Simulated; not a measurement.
## Zn2GaO2: start and end of a relaxation

The guess for Zn2GaO2 was made by a generator: random cell by space group and Wyckoff sites (P4mm, No. 99). Its size is a rough estimate.

start:

Space group P4mm (No. 99). a = 5.035 Å, b = 5.035 Å, c = 3.205 Å, α = 90.00°, β = 90.00°, γ = 90.00°
```
atom  site  symmetry       x       y       z
  Zn    2c      2mm.  0.5000  0.0000  0.5607
  Ga    1b       4mm  0.5000  0.5000  0.3389
   O    2c      2mm.  0.5000  0.0000  0.0835
```

Theory: DFT PBE, scalar-relativistic, plane waves, PAW. Cutoff 420 eV, Gaussian smearing, Γ-centred meshes. Cell and atoms relax first on a coarse mesh and then on a finer one. In between, the cell is made exact in the group found at 0.06 Å. In metals the finer mesh still leaves noise of several meV/atom or more. The steps can't lower the symmetry of their start. No spin polarisation in the relaxation; trial moments died out in a coarse test.

end:

Space group P4/mmm (No. 123). a = 5.337 Å, b = 5.337 Å, c = 3.571 Å, α = 90.00°, β = 90.00°, γ = 90.00°
```
atom  site  symmetry       x       y       z
  Zn    2e      mmm.  0.5000  0.0000  0.5000
  Ga    1c     4/mmm  0.5000  0.5000  0.0000
   O    2f      mmm.  0.5000  0.0000  0.0000
```

The symmetry goes from P4mm (No. 99) to P4/mmm (No. 123). The volume per atom grows by 25.2 %, from 16.2 to 20.3 Å³. The shortest distance goes from 1.53 Å (Zn–O) to 1.79 Å (Zn–O). The energy falls by about 0.68 eV/atom (the start's value is from the coarse mesh). The end is written in a standard setting, so origin, axes and order of atoms can differ from the start's.

* Volume per atom: 20.34 Å³
* Density: 3.80 g/cm³
* Formation energy: −0.51 eV/atom
* Gap on the 8×8×10 mesh of the 5-atom cell: 0 eV (a metal)

The zero of energy is the elements' standard structures at the same level (O₂ as a molecule); no fitted shifts are applied.

The last run used Gaussian smearing of 0.10 eV. An odd number of electrons in the primitive cell allows no gap without spin; a larger cell or a magnetic state could open one. Symmetry constrained the relaxation, so the result can be a saddle point. In all, the 3 runs took 4.5 min on 1 thread of Arm Neoverse V1, on a shared host. Another cell of Zn2GaO2 relaxed alike, in P-3m1, lies 0.38 eV/atom lower, so this cell isn't the stable form at this level.
